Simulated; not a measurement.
# Al in Co(0001), 2x2: scattering by a point defect

Aim: the resistance that Al in Co(0001), 2x2 adds to the host.

Program: an electronic-structure code. Level of theory: plane-wave DFT, PBE, PAW files, collinear spin; ballistic transport by layer matching (Landauer), zero bias; PAW set soft_1, in the first sound run; inputs show where later runs differ. Results are calculated unless marked as measured.

**1. The structure**

The cell holds 64 atoms: 63 Co and 1 Al. Its edges and angles: a = 5.011 Å, b = 5.011 Å, c = 32.714 Å, α = 90.0°, β = 90.0°, γ = 120.0°. It derives from Co. Regions: lead, 40 atoms (40 Co); scattering region, 24 atoms (23 Co and 1 Al). The structure is stacked along c, and the current runs across the ab planes.

**2. Transmission at ideal sites**

The defect sits in one plane of the supercell, all atoms on ideal sites; the layers about the cell's end are the lead. The mesh across the current, 12×12, is finer than the density's, because channels open and close sharply across the zone. Energies from -0.1 to 0.1 eV in steps of 0.05 eV are too few for the program's thermal sum, so it prints no conductance; for a metal the transmission near the Fermi level serves, at a fraction of the cost.

Input file input.yaml:

```yaml
crystal:
  lattice:
    - [5.0108, 0.0, 0.0]
    - [-2.5054, 4.3394800933, 0.0]
    - [0.0, 0.0, 32.7144]
  atoms:
    - { symbol: Co, position: [0.1666666667, 0.3333333333, 0.03125], spin: 2.0 }
    - { symbol: Co, position: [0.1666666667, 0.8333333333, 0.03125], spin: 2.0 }
    - { symbol: Co, position: [0.6666666667, 0.3333333333, 0.03125], spin: 2.0 }
    - { symbol: Co, position: [0.6666666667, 0.8333333333, 0.03125], spin: 2.0 }
    - { symbol: Co, position: [0.3333333333, 0.1666666667, 0.09375], spin: 2.0 }
    - { symbol: Co, position: [0.3333333333, 0.6666666667, 0.09375], spin: 2.0 }
    - { symbol: Co, position: [0.8333333333, 0.1666666667, 0.09375], spin: 2.0 }
    - { symbol: Co, position: [0.8333333333, 0.6666666667, 0.09375], spin: 2.0 }
    - { symbol: Co, position: [0.1666666667, 0.3333333333, 0.15625], spin: 2.0 }
    - { symbol: Co, position: [0.1666666667, 0.8333333333, 0.15625], spin: 2.0 }
    - { symbol: Co, position: [0.6666666667, 0.3333333333, 0.15625], spin: 2.0 }
    - { symbol: Co, position: [0.6666666667, 0.8333333333, 0.15625], spin: 2.0 }
    - { symbol: Co, position: [0.3333333333, 0.1666666667, 0.21875], spin: 2.0 }
    - { symbol: Co, position: [0.3333333333, 0.6666666667, 0.21875], spin: 2.0 }
    - { symbol: Co, position: [0.8333333333, 0.1666666667, 0.21875], spin: 2.0 }
    - { symbol: Co, position: [0.8333333333, 0.6666666667, 0.21875], spin: 2.0 }
    - { symbol: Co, position: [0.1666666667, 0.3333333333, 0.28125], spin: 2.0 }
    - { symbol: Co, position: [0.1666666667, 0.8333333333, 0.28125], spin: 2.0 }
    - { symbol: Co, position: [0.6666666667, 0.3333333333, 0.28125], spin: 2.0 }
    - { symbol: Co, position: [0.6666666667, 0.8333333333, 0.28125], spin: 2.0 }
    - { symbol: Co, position: [0.3333333333, 0.1666666667, 0.34375], spin: 2.0 }
    - { symbol: Co, position: [0.3333333333, 0.6666666667, 0.34375], spin: 2.0 }
    - { symbol: Co, position: [0.8333333333, 0.1666666667, 0.34375], spin: 2.0 }
    - { symbol: Co, position: [0.8333333333, 0.6666666667, 0.34375], spin: 2.0 }
    - { symbol: Co, position: [0.1666666667, 0.3333333333, 0.40625], spin: 2.0 }
    - { symbol: Co, position: [0.1666666667, 0.8333333333, 0.40625], spin: 2.0 }
    - { symbol: Co, position: [0.6666666667, 0.3333333333, 0.40625], spin: 2.0 }
    - { symbol: Co, position: [0.6666666667, 0.8333333333, 0.40625], spin: 2.0 }
    - { symbol: Co, position: [0.3333333333, 0.1666666667, 0.46875], spin: 2.0 }
    - { symbol: Co, position: [0.3333333333, 0.6666666667, 0.46875], spin: 2.0 }
    - { symbol: Co, position: [0.8333333333, 0.1666666667, 0.46875], spin: 2.0 }
    - { symbol: Co, position: [0.8333333333, 0.6666666667, 0.46875], spin: 2.0 }
    - { symbol: Al, position: [0.1666666667, 0.3333333333, 0.53125] }
    - { symbol: Co, position: [0.1666666667, 0.8333333333, 0.53125], spin: 2.0 }
    - { symbol: Co, position: [0.6666666667, 0.3333333333, 0.53125], spin: 2.0 }
    - { symbol: Co, position: [0.6666666667, 0.8333333333, 0.53125], spin: 2.0 }
    - { symbol: Co, position: [0.3333333333, 0.1666666667, 0.59375], spin: 2.0 }
    - { symbol: Co, position: [0.3333333333, 0.6666666667, 0.59375], spin: 2.0 }
    - { symbol: Co, position: [0.8333333333, 0.1666666667, 0.59375], spin: 2.0 }
    - { symbol: Co, position: [0.8333333333, 0.6666666667, 0.59375], spin: 2.0 }
    - { symbol: Co, position: [0.1666666667, 0.3333333333, 0.65625], spin: 2.0 }
    - { symbol: Co, position: [0.1666666667, 0.8333333333, 0.65625], spin: 2.0 }
    - { symbol: Co, position: [0.6666666667, 0.3333333333, 0.65625], spin: 2.0 }
    - { symbol: Co, position: [0.6666666667, 0.8333333333, 0.65625], spin: 2.0 }
    - { symbol: Co, position: [0.3333333333, 0.1666666667, 0.71875], spin: 2.0 }
    - { symbol: Co, position: [0.3333333333, 0.6666666667, 0.71875], spin: 2.0 }
    - { symbol: Co, position: [0.8333333333, 0.1666666667, 0.71875], spin: 2.0 }
    - { symbol: Co, position: [0.8333333333, 0.6666666667, 0.71875], spin: 2.0 }
    - { symbol: Co, position: [0.1666666667, 0.3333333333, 0.78125], spin: 2.0 }
    - { symbol: Co, position: [0.1666666667, 0.8333333333, 0.78125], spin: 2.0 }
    - { symbol: Co, position: [0.6666666667, 0.3333333333, 0.78125], spin: 2.0 }
    - { symbol: Co, position: [0.6666666667, 0.8333333333, 0.78125], spin: 2.0 }
    - { symbol: Co, position: [0.3333333333, 0.1666666667, 0.84375], spin: 2.0 }
    - { symbol: Co, position: [0.3333333333, 0.6666666667, 0.84375], spin: 2.0 }
    - { symbol: Co, position: [0.8333333333, 0.1666666667, 0.84375], spin: 2.0 }
    - { symbol: Co, position: [0.8333333333, 0.6666666667, 0.84375], spin: 2.0 }
    - { symbol: Co, position: [0.1666666667, 0.3333333333, 0.90625], spin: 2.0 }
    - { symbol: Co, position: [0.1666666667, 0.8333333333, 0.90625], spin: 2.0 }
    - { symbol: Co, position: [0.6666666667, 0.3333333333, 0.90625], spin: 2.0 }
    - { symbol: Co, position: [0.6666666667, 0.8333333333, 0.90625], spin: 2.0 }
    - { symbol: Co, position: [0.3333333333, 0.1666666667, 0.96875], spin: 2.0 }
    - { symbol: Co, position: [0.3333333333, 0.6666666667, 0.96875], spin: 2.0 }
    - { symbol: Co, position: [0.8333333333, 0.1666666667, 0.96875], spin: 2.0 }
    - { symbol: Co, position: [0.8333333333, 0.6666666667, 0.96875], spin: 2.0 }
magnetization:
  spin_polarized: true
kpoints:
  mp_grid: { grid: [5, 5, 1] }
hamiltonian:
  xc: pbe
  pseudopotentials: { kind: paw, paw: { folder: soft_1 } }
scf:
  occupations: { method: fermi_dirac, width: 0.1 }
output:
  transmission: { leads: [[0, 8]], kmesh: [12, 12], e_range: [-0.1, 0.1], de: 0.05 }
  write_potential: true
  write_density: true
  volumetric_format: npy
  elf: true
```

The run is started by

```console
$ dft run input.yaml --threads 4 --pin off --max-ram 15360MiB --backend cpu --events-out ev --progress --plain --runs-dir out
```

Numbers of over 12 decimals in the logs are rounded to 6 here.

Log:

```text
Engine: dft, aarch64-unknown-linux-gnu
Pseudopotentials: kind: paw
Pseudopotential: Co, paw, valence charge 17, recommended cutoff 420 eV (normal), soft_1/Co.paw
Pseudopotential: Al, paw, valence charge 3, recommended cutoff 420 eV (normal), soft_1/Al.paw
Functional definition: PBE
  parameter kappa = 0.804
  parameter beta = 0.066725
  exchange = pbe_x(kappa = kappa, mu = beta*pi^2/3)
  correlation = pbe_c(beta = beta)
Crystal: 64 atoms, lattice volume = 711.351 Å³
Basis set: ecut = 420 eV, 14011 PW (Γ)
Bands: 720, of which v1, the nominal top of the filled ones, is band 537 counted from 1 (536 counted from 0)
Symmetry: 12 space group operations
Space group: P-6m2 (ITA 187), of the structure as read, at distance tolerance 8.9e-5 Å
Magnetic group: BNS 187.209 (UNI 1439), of the structure as read, at distance tolerance 8.9e-5 Å
k-points: 5 of 25 (time reversal used)
Non-local potential: Co, projectors of the file, l = 0: 3, l = 1: 2, l = 2: 3, l = 3: 1
Non-local potential: Al, projectors of the file, l = 0: 2, l = 1: 2, l = 2: 1
PAW form: soft (Blöchl's): semilocal exchange-correlation on the pseudo side does not see the compensation charge
PAW one-centre angular grid: Co, 590 points (default); XC on 64 Gauss nodes
PAW one-centre angular grid: Al, 110 points (default); XC on 64 Gauss nodes
Initial density: superposition of atomic densities (chi_scale 0.1, normalization cell)
Starting moments: Σ|m| = 126 μB on 63 of 64 sites
Initial wavefunctions: pseudopotential atomic-orbital guess
Functional: x = pbe(κ = 0.804, μ = 0.219515), c = pbe(β = 0.066725)
SCF iter   1: F=—  HF=-323466.311057 eV  |F-HF|=—  |Δ(HF+E_count)|=         —  Δρ=5.96e-2 (↑4.40e-2 ↓5.96e-2)  dr2=5.45e1  dr2_m=1.93e0  M=108.896 μB ∫|m|=113.799 μB  β_m=0.30  ethr=3.10e-3  ⟨swp⟩=4.9  Hψ=25156  notcnv=0  defer=170
Mixer restart at iter 1: flushing history
preconditioner: auto → Kerker (q_TF=auto, 2.922 Å⁻¹)  [metal: Δε(μ)=0.001 eV  Ē_g=8.305 eV  σ=0.100 eV  W_gap=0.00  n_scr=312 (ndim 8)  ℏωp=33.2 eV  f_vac=0.000  D(μ)=59.98/eV (n_scr^D=694)]
spin=Collinear: Kerker preconditioning applied to the charge; magnetization (m = ρ↑ − ρ↓) channel mixes plain (no charge-response kernel on spin).
SCF iter   2: F=—  HF=-323445.708069 eV  |F-HF|=—  |Δ(HF+E_count)|=    2.06e1  Δρ=1.95e-2 (↑1.92e-2 ↓1.95e-2)  dr2=5.03e0  dr2_m=1.46e0  M=108.878 μB ∫|m|=115.121 μB  β_m=0.32  ethr=3.10e-3  ⟨swp⟩=2.7  Hψ=11572  notcnv=0  defer=979
SCF iter   3: F=—  HF=-323459.928569 eV  |F-HF|=—  |Δ(HF+E_count)|=    1.42e1  Δρ=2.00e-2 (↑2.00e-2 ↓1.41e-2)  dr2=3.29e0  dr2_m=6.70e-1  M=106.853 μB ∫|m|=114.354 μB  β_m=0.66  ethr=4.68e-4  ⟨swp⟩=2.0  Hψ=8276  notcnv=0  defer=981
SCF iter   4: F=—  HF=-323485.217169 eV  |F-HF|=—  |Δ(HF+E_count)|=    2.53e1  Δρ=1.79e-2 (↑1.79e-2 ↓1.54e-2)  dr2=4.91e0  dr2_m=3.52e-2  M=103.923 μB ∫|m|=113.628 μB  β_m=0.83  ethr=3.06e-4  ⟨swp⟩=2.6  Hψ=11244  notcnv=0  defer=981
SCF iter   5: F=—  HF=-323487.073474 eV  |F-HF|=—  |Δ(HF+E_count)|=    1.86e0  Δρ=6.19e-3 (↑4.61e-3 ↓6.19e-3)  dr2=1.71e0  dr2_m=1.57e-2  M=103.356 μB ∫|m|=113.532 μB  β_m=0.77  ethr=3.06e-4  ⟨swp⟩=2.1  Hψ=11403  notcnv=0  defer=996
SCF iter   6: F=—  HF=-323486.964797 eV  |F-HF|=—  |Δ(HF+E_count)|=   1.09e-1  Δρ=3.90e-3 (↑3.90e-3 ↓3.30e-3)  dr2=3.15e-1  dr2_m=4.70e-3  M=103.441 μB ∫|m|=113.595 μB  β_m=0.76  ethr=1.59e-4  ⟨swp⟩=2.0  Hψ=10511  notcnv=0  defer=1026
SCF iter   7: F=—  HF=-323487.017179 eV  |F-HF|=—  |Δ(HF+E_count)|=   5.24e-2  Δρ=1.18e-3 (↑1.10e-3 ↓1.18e-3)  dr2=1.37e-1  dr2_m=1.49e-3  M=103.349 μB ∫|m|=113.675 μB  β_m=0.76  ethr=2.93e-5  ⟨swp⟩=2.0  Hψ=11134  notcnv=0  defer=1008
SCF iter   8: F=—  HF=-323487.022439 eV  |F-HF|=—  |Δ(HF+E_count)|=         —  Δρ=8.59e-4 (↑6.60e-4 ↓8.59e-4)  dr2=8.26e-2  dr2_m=2.26e-4  M=103.311 μB ∫|m|=113.746 μB  β_m=0.76  ethr=1.28e-5  ⟨swp⟩=1.0  Hψ=7308  notcnv=0  defer=1010
SCF iter   9: F=—  HF=-323487.020841 eV  |F-HF|=—  |Δ(HF+E_count)|=   1.60e-3  Δρ=4.81e-4 (↑4.49e-4 ↓4.81e-4)  dr2=1.39e-2  dr2_m=2.41e-5  M=103.306 μB ∫|m|=113.756 μB  β_m=0.54  ethr=7.69e-6  ⟨swp⟩=1.0  Hψ=7308  notcnv=0  defer=1019
[...]
SCF iter  13: F=—  HF=-323487.019855 eV  |F-HF|=—  |Δ(HF+E_count)|=   6.27e-6  Δρ=3.77e-5 (↑2.48e-5 ↓3.77e-5)  dr2=2.54e-5  dr2_m=1.19e-6  M=103.309 μB ∫|m|=113.758 μB  β_m=0.44  ethr=4.35e-8  ⟨swp⟩=1.0  Hψ=7200  notcnv=0  defer=1024
SCF iter  14: F=—  HF=-323487.019855 eV  |F-HF|=—  |Δ(HF+E_count)|=   2.15e-7  Δρ=2.31e-5 (↑1.35e-5 ↓2.31e-5)  dr2=1.63e-5  dr2_m=6.47e-7  M=103.309 μB ∫|m|=113.759 μB  β_m=0.48  ethr=2.36e-9  ⟨swp⟩=2.0  Hψ=9970  notcnv=0  defer=1024
SCF iter  15: F=—  HF=-323487.019859 eV  |F-HF|=—  |Δ(HF+E_count)|=   4.24e-6  Δρ=1.53e-5 (↑1.08e-5 ↓1.53e-5)  dr2=9.94e-6  dr2_m=2.00e-7  M=103.310 μB ∫|m|=113.759 μB  β_m=0.50  ethr=1.52e-9  ⟨swp⟩=1.2  Hψ=7202  notcnv=0  defer=1024
SCF iter  16: F=—  HF=-323487.019861 eV  |F-HF|=—  |Δ(HF+E_count)|=   1.59e-6  Δρ=9.17e-6 (↑6.58e-6 ↓9.17e-6)  dr2=4.26e-6  dr2_m=4.29e-8  M=103.310 μB ∫|m|=113.758 μB  β_m=0.41  ethr=9.25e-10  ⟨swp⟩=2.0  Hψ=9714  notcnv=0  defer=1024
SCF iter  17: F=—  HF=-323487.019861 eV  |F-HF|=—  |Δ(HF+E_count)|=   1.56e-7  Δρ=3.15e-6 (↑1.07e-6 ↓3.15e-6)  dr2=3.64e-7  dr2_m=1.64e-8  M=103.310 μB ∫|m|=113.758 μB  β_m=0.59  ethr=3.96e-10  ⟨swp⟩=1.2  Hψ=7203  notcnv=0  defer=1024
SCF iter  18: F=—  HF=-323487.019861 eV  |F-HF|=—  |Δ(HF+E_count)|=   4.60e-8  Δρ=1.47e-6 (↑1.47e-6 ↓1.31e-6)  dr2=7.09e-8  dr2_m=1.46e-9  M=103.310 μB ∫|m|=113.758 μB  β_m=0.53  ethr=3.39e-11  ⟨swp⟩=2.3  Hψ=9322  notcnv=0  defer=1024
SCF iter  19: F=—  HF=-323487.019861 eV  |F-HF|=—  |Δ(HF+E_count)|=   2.15e-9  Δρ=1.31e-6 (↑4.53e-7 ↓1.31e-6)  dr2=9.77e-8  dr2_m=2.64e-9  M=103.310 μB ∫|m|=113.758 μB  β_m=0.77  ethr=6.61e-12  ⟨swp⟩=2.0  Hψ=9165  notcnv=0  defer=1024
SCF iter  20: F=—  HF=-323487.019861 eV  |F-HF|=—  |Δ(HF+E_count)|=   3.96e-9  Δρ=1.21e-6 (↑6.76e-7 ↓1.21e-6)  dr2=4.51e-8  dr2_m=1.00e-9  M=103.310 μB ∫|m|=113.758 μB  β_m=0.62  ethr=6.61e-12  ⟨swp⟩=1.7  Hψ=8425  notcnv=0  defer=1024
SCF iter  21: F=—  HF=-323487.019861 eV  |F-HF|=—  |Δ(HF+E_count)|=  5.24e-10  Δρ=1.66e-6 (↑3.97e-7 ↓1.66e-6)  dr2=1.75e-7  dr2_m=2.80e-9  M=103.310 μB ∫|m|=113.758 μB  β_m=0.66  ethr=4.20e-12  ⟨swp⟩=2.1  Hψ=8896  notcnv=0  defer=1024
SCF iter  22: F=-323487.019861 eV  HF=-323487.019861 eV  |F-HF|=1.26e-8  |Δ(HF+E_count)|=   1.05e-9  Δρ=5.71e-7 (↑1.67e-7 ↓5.71e-7)  dr2=1.32e-8  dr2_m=3.31e-10  M=103.310 μB ∫|m|=113.758 μB  ethr=4.20e-12  ⟨swp⟩=7.2  Hψ=28344  notcnv=0
SCF 1 converged in 22 iterations: F = -323487.019861 eV  dr2 = 1.32e-8
  greatest PAW one-centre occupation: 1.001 electrons in one spin orbital (limit 2), on the Co atom at site 34 (counted from 0), in its partial waves of l = 1
transmission: 160 of 1596 steps passed
transmission: 320 of 1596 steps passed
[...]
transmission: 1596 of 1596 steps passed
some or all of what a close reads of its open shells is tried by no SCF: some or all of their fillings by name were not asked, since the model of its bands would take too long in so large a cell. Whether a lower state lies along it is not known (a run that goes on reads the state that it goes on from)
SCF converged after 22 iterations
Magnetization: 103.3102 μB (588.6551 up, 485.3449 down)
Absolute magnetization: 113.8687 μB (∫|ρ↑−ρ↓|, with the PAW one-centre terms)
Spin contamination: 1.8525 ħ² per cell (⟨S²⟩ above its minimum at these occupations)
Per-site moments (μB) at R_I (Å): [(1.740941, 1.033141), (1.741767, 1.033141), (1.741767, 1.033141), (1.741767, 1.033141), (1.741950, 1.033141), (1.741950, 1.033141), (1.741950, 1.033141), (1.741920, 1.033141), (1.741434, 1.033141), (1.742528, 1.033141), (1.742528, 1.033141), (1.742528, 1.033141), (1.741769, 1.033141), (1.741769, 1.033141), (1.741769, 1.033141), (1.742628, 1.033141), (1.739550, 1.033141), (1.741943,  [...]
Free energy (F): -323487.019861 eV
Harris-Foulkes:  -323487.019861 eV  (|F-HF|=1.26e-8)
Internal energy: -323485.076718 eV  (E = F + TS)
E sigma→0 (E₀):  -323486.048290 eV
Entropy (-TS):   -1.943143 eV (-30.362 meV/atom)
Fermi energy:    18.065198 eV
--- Per-component energies (eV) ---
  E_band       = -15969.057834
  E_kinetic    = 18377.356775
  E_local      = -174790.106837  (includes V_loc(G=0)·N_el)
  E_nonlocal   = 27365.900642
  E_hartree    = 77733.736724
  E_xc         = -5838.169234
  E_vxc        = -7494.169735  (∫ρ·V_xc dr)
  E_paw        = -99465.244102  (= ΣΔE_a)
  E_vpaw       = -34895.508349  (= ΣTr[D̂ρ^β])
  E_aug_tail   = -0.001040  (compensation charges beyond the density's cutoff)
  E_ewald      = -166868.549646
  E_smearing   = -1.943143  (= −TS)
  E_closure    = -0.000000  (closes the sum)
  Σ components = -323487.019861   (vs F -323487.019861, Δ=0.00e0)
--- Band table (eV; the first three rows and the last of 10) ---
  k-point 0 ↑: bands = [... 533 lower, 17.3706, 17.3729, 17.3731, 17.3731, 17.3772, 17.3772, 17.3799, 17.3850, ... 179 higher]
  k-point 1 ↑: bands = [... 533 lower, 17.2147, 17.2184, 17.2184, 17.2191, 17.2235, 17.2264, 17.2328, 17.2351, ... 179 higher]
  k-point 2 ↑: bands = [... 533 lower, 16.9408, 16.9443, 16.9496, 16.9690, 16.9811, 16.9965, 17.0032, 17.0463, ... 179 higher]
  k-point 4 ↓: bands = [... 533 lower, 18.8190, 18.8238, 18.8658, 18.8858, 18.8890, 18.9027, 18.9041, 18.9071, ... 179 higher]
--- Transmission ---
  basis      : 199 plane waves across, 42 finite elements along
  points     : 19, standing for a mesh of 12 x 12
  energies   : 5 from -0.100000 to 0.100000 eV about the Fermi level, 0.050000 eV apart; the leads are filled to 0.000000 eV, and channels, transmission and decay are at 0.000000 eV
  crystal 0  : Co8, at the sites [0, 8], period 4.0893 Å, over 30.67 Å; its Hamiltonian steps by up to 0.6 meV
    offset         : up to 0.0000 Å between an atom of the period and one for which it stands
    channels       : 2.333333e0 up, 5.006944e0 down
    conductance    : none, the energies end too early or step too widely for 300 K: set another output.transmission.e_range or a lower de, or, where they end at an eighth of basis.ecutwfc, a higher one
    slowest decay  : 0.1125 /Å at (0.0000, 0.0000)
  junction   : crystal 0 to crystal 0, 1.35 to 29.97 Å
    transmission   : 2.100369e0 up, 2.759863e0 down
    conductance    : none, the energies end too early or step too widely for 300 K: set another output.transmission.e_range or a lower de, or, where they end at an eighth of basis.ecutwfc, a higher one
```

The job ended after 23 min (4 threads of Arm Neoverse V1, shared host; peak memory 6.7 GiB; 87 min of CPU time).

Reading the cycles: dr2 is the Hartree energy of the density residual (eV), the measure of convergence; HF is the Harris–Foulkes estimate of the energy, which meets the free energy F at convergence.

This step gave:

- free energy: -323487.0199 eV
- energy at zero smearing: -323486.0483 eV
- Fermi energy: 18.07 eV
- magnetization: 103.3 μB
- absolute magnetization: 113.9 μB
- cell area: 21.74 Å²
- transmission, spin up: 2.100
- transmission, spin down: 2.760
- open channels, spin up: 2.333
- open channels, spin down: 5.007
- step of the lead's potential: 0.6 meV

Per spin. Transmission, zone mean against energy, zero at the Fermi level:

```
energy (eV)  T up  T down
    -0.1000  2.06    2.96
    -0.0500  2.09    2.85
     0.0000  2.10    2.76
     0.0500  2.05    2.74
     0.1000  2.03    2.89
```

Per spin. Table of open channels, zone mean by energy, zero at the Fermi level:

```
energy (eV)  lead up  lead down
    -0.1000     2.33       5.24
    -0.0500     2.33       5.17
     0.0000     2.33       5.01
     0.0500     2.29       5.22
     0.1000     2.29       5.34
```

Transmission over k1 and k2. At 0.0000 eV from the Fermi level, spin up.

Values, 12 rows by 12 columns:
```
1.88 1.90 1.89 2.76 2.76 1.89 1.90 1.88 2.48 2.93 2.93 2.48
2.57 1.89 1.90 1.88 2.81 1.88 1.90 1.89 2.57 2.93 2.94 2.93
2.91 2.76 1.88 1.89 1.82 1.82 1.89 1.88 2.76 2.91 2.93 2.93
2.57 2.76 2.81 1.82 1.97 0.78 1.97 1.82 2.81 2.76 2.57 2.48
1.88 1.89 1.88 1.82 0.78 0.42 0.42 0.78 1.82 1.88 1.89 1.88
1.89 1.90 1.90 1.89 1.97 0.42 0.00 0.42 1.97 1.89 1.90 1.90
1.88 1.88 1.89 1.88 1.82 0.78 0.42 0.42 0.78 1.82 1.88 1.89
2.57 2.48 2.57 2.76 2.81 1.82 1.97 0.78 1.97 1.82 2.81 2.76
2.91 2.93 2.93 2.91 2.76 1.88 1.89 1.82 1.82 1.89 1.88 2.76
2.57 2.93 2.94 2.93 2.57 1.89 1.90 1.88 2.81 1.88 1.90 1.89
1.88 2.48 2.93 2.93 2.48 1.88 1.90 1.89 2.76 2.76 1.89 1.90
1.89 1.88 2.57 2.91 2.57 1.88 1.89 1.88 2.57 2.91 2.57 1.88
```
Columns: k1 (b1) from -0.5 to 0.417; rows upwards: k2 (b2) from -0.5 to 0.417.

Open channels over k1 and k2. At 0.0000 eV from the Fermi level, spin up.

Ten even steps from '_' (0.00) to '@' (3.00):
```
******@@@@******@@@@@@@@
@@******@@******@@@@@@@@
@@@@************@@@@@@@@
@@@@@@**@@--@@**@@@@@@@@
********--------********
********@@--__--@@******
**********--------******
@@@@@@@@@@**@@--@@**@@@@
@@@@@@@@@@************@@
@@@@@@@@@@******@@******
**@@@@@@@@******@@@@****
****@@@@@@******@@@@@@**
```
Columns: k1 (b1) from -0.5 to 0.417; rows upwards: k2 (b2) from -0.5 to 0.417.

Transmission over k1 and k2. At 0.0000 eV from the Fermi level, spin down.

Ten even steps from '_' (1.63) to '@' (8.06):
```
____..____..____::....::
__..............__..--..
____............____....
____....==::==....____::
__......::@@@@::......__
____....==@@@@@@==....__
____......::@@@@::......
__::____....==::==....__
__....____............__
__..--..__..............
__::....::____..____..__
________________________
```
Columns: k1 (b1) from -0.5 to 0.417; rows upwards: k2 (b2) from -0.5 to 0.417.

[end of part 1 of 4]

[Logs are printed without paths, hosts, clocks, repeated set-up lines and the standing remarks that a program may print on its own settings, such as how far it seeks lower states.]

[Hosts, paths, dates, database ids (printed as entryN), source tags and the programs' standing remarks are cut or masked in the printed files.]
